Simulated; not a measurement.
# A Cd vacancy in zincblende CdTe, 63 atoms, charge −2

All numbers come from an electronic-structure code (PAW, plane waves, no spin–orbit coupling) at the single k point (¼, ¼, ¼) without its symmetry partners. The atoms were relaxed with PBEsol in a fixed cell; other functionals are single points on those atoms unless said otherwise. The valence top and gap of the host come from its small cell on a dense mesh, with the band extrema sought between the mesh points, lined up by the mean potential, PBEsol gap 0.65 eV, HSE06 gap 1.62 eV. The charge correction uses an assumed dielectric constant of 10.2.

Relaxed structure:

```yaml
crystal:
  lattice:
    - [12.97855, 0.00000, 0.00000]
    - [0.00000, 12.97855, 0.00000]
    - [0.00000, 0.00000, 12.97855]
  atoms:
    - { symbol: Cd, position: [0.99987, 0.00051, 0.00062] }
    - { symbol: Cd, position: [0.00030, 0.99975, 0.50155] }
    - { symbol: Cd, position: [0.99984, 0.50087, 0.00023] }
    - { symbol: Cd, position: [0.99987, 0.50028, 0.50068] }
    - { symbol: Cd, position: [0.50071, 0.99984, 0.00045] }
    - { symbol: Cd, position: [0.50021, 0.00031, 0.50105] }
    - { symbol: Cd, position: [0.49998, 0.50069, 0.00078] }
    - { symbol: Cd, position: [0.25174, 0.25154, 0.00133] }
    - { symbol: Cd, position: [0.25768, 0.25780, 0.50832] }
    - { symbol: Cd, position: [0.25098, 0.74923, 0.99992] }
    - { symbol: Cd, position: [0.25651, 0.74352, 0.49370] }
    - { symbol: Cd, position: [0.74876, 0.25161, 0.00045] }
    - { symbol: Cd, position: [0.74408, 0.25634, 0.49318] }
    - { symbol: Cd, position: [0.74838, 0.74800, 0.99992] }
    - { symbol: Cd, position: [0.74096, 0.74117, 0.50762] }
    - { symbol: Cd, position: [0.25196, 0.00104, 0.25245] }
    - { symbol: Cd, position: [0.25111, 0.99989, 0.74941] }
    - { symbol: Cd, position: [0.25736, 0.50865, 0.25754] }
    - { symbol: Cd, position: [0.25641, 0.49313, 0.74443] }
    - { symbol: Cd, position: [0.74937, 0.99973, 0.25159] }
    - { symbol: Cd, position: [0.74867, 0.99952, 0.74908] }
    - { symbol: Cd, position: [0.74407, 0.49294, 0.25710] }
    - { symbol: Cd, position: [0.74102, 0.50696, 0.74149] }
    - { symbol: Cd, position: [0.00126, 0.25190, 0.25254] }
    - { symbol: Cd, position: [0.99945, 0.25143, 0.74962] }
    - { symbol: Cd, position: [0.99936, 0.74943, 0.25190] }
    - { symbol: Cd, position: [0.99950, 0.74876, 0.74906] }
    - { symbol: Cd, position: [0.50796, 0.25776, 0.25768] }
    - { symbol: Cd, position: [0.49341, 0.25662, 0.74462] }
    - { symbol: Cd, position: [0.49332, 0.74459, 0.25727] }
    - { symbol: Cd, position: [0.50686, 0.74179, 0.74191] }
    - { symbol: Te, position: [0.12519, 0.12515, 0.12573] }
    - { symbol: Te, position: [0.12589, 0.12634, 0.62466] }
    - { symbol: Te, position: [0.12559, 0.62454, 0.12631] }
    - { symbol: Te, position: [0.12669, 0.62452, 0.62512] }
    - { symbol: Te, position: [0.62412, 0.12596, 0.12646] }
    - { symbol: Te, position: [0.62466, 0.12696, 0.62511] }
    - { symbol: Te, position: [0.62448, 0.62458, 0.12759] }
    - { symbol: Te, position: [0.60723, 0.60775, 0.60816] }
    - { symbol: Te, position: [0.37539, 0.37577, 0.12802] }
    - { symbol: Te, position: [0.38876, 0.38874, 0.61396] }
    - { symbol: Te, position: [0.37527, 0.87416, 0.12606] }
    - { symbol: Te, position: [0.37478, 0.87290, 0.62483] }
    - { symbol: Te, position: [0.87434, 0.37542, 0.12618] }
    - { symbol: Te, position: [0.87259, 0.37503, 0.62479] }
    - { symbol: Te, position: [0.87408, 0.87421, 0.12465] }
    - { symbol: Te, position: [0.87232, 0.87241, 0.62331] }
    - { symbol: Te, position: [0.37577, 0.12782, 0.37622] }
    - { symbol: Te, position: [0.37550, 0.12556, 0.87462] }
    - { symbol: Te, position: [0.38871, 0.61332, 0.38893] }
    - { symbol: Te, position: [0.37488, 0.62463, 0.87329] }
    - { symbol: Te, position: [0.87447, 0.12545, 0.37589] }
    - { symbol: Te, position: [0.87402, 0.12475, 0.87487] }
    - { symbol: Te, position: [0.87265, 0.62461, 0.37558] }
    - { symbol: Te, position: [0.87231, 0.62280, 0.87262] }
    - { symbol: Te, position: [0.12785, 0.37607, 0.37613] }
    - { symbol: Te, position: [0.12557, 0.37535, 0.87475] }
    - { symbol: Te, position: [0.12577, 0.87411, 0.37595] }
    - { symbol: Te, position: [0.12430, 0.87460, 0.87471] }
    - { symbol: Te, position: [0.61327, 0.38862, 0.38917] }
    - { symbol: Te, position: [0.62433, 0.37537, 0.87351] }
    - { symbol: Te, position: [0.62454, 0.87321, 0.37566] }
    - { symbol: Te, position: [0.62299, 0.87248, 0.87302] }
```

Chemical potentials μ are those of reference phases of the elements at zero temperature by the same functional (the usual solids, diamond for C, grey Sn, and the molecules H2, N2, O2, F2, Cl2, Br2 and S8).

```
functional  E(defect) − E(host) − Σ nμ + q·E_VBM (eV)  monopole (eV)  alignment (eV)  formation energy at E_F = VBM (eV)  moment (μB)              wall time, shared host
    PBEsol                                       2.00           0.62            0.12                                2.74  0 (no spin)  5.6 s on NVIDIA GB200 (relaxation)
     HSE06                                       2.94           0.62            0.15                                3.71  0 (no spin)                73 s on NVIDIA GB200
```

**Question.** How does the monopole term follow by hand for this cubic cell?

**Answer.** q²·α·e²/(4πε₀)/(2εL) with the Madelung constant α = 2.837 and e²/4πε₀ = 14.40 eV·Å: 4 × 2.837 × 14.40 / (2 × 10.2 × 12.979) = 0.62 eV.

HSE06 one-electron levels near the gap (the ten most localised at most), from the host's valence top, not corrected for the charge's images:

```tsv
level (eV)	spin	filling	atoms sharing it	element of the atom with most weight
-0.14	both	2.00	19.7	spread
-0.14	both	2.00	19.9	spread
```

All elements are taken at their own reference at once; growth conditions shift these energies, within the limits that competing phases set.

One k point and a cell of this size can leave errors of several tenths of an eV in such numbers.
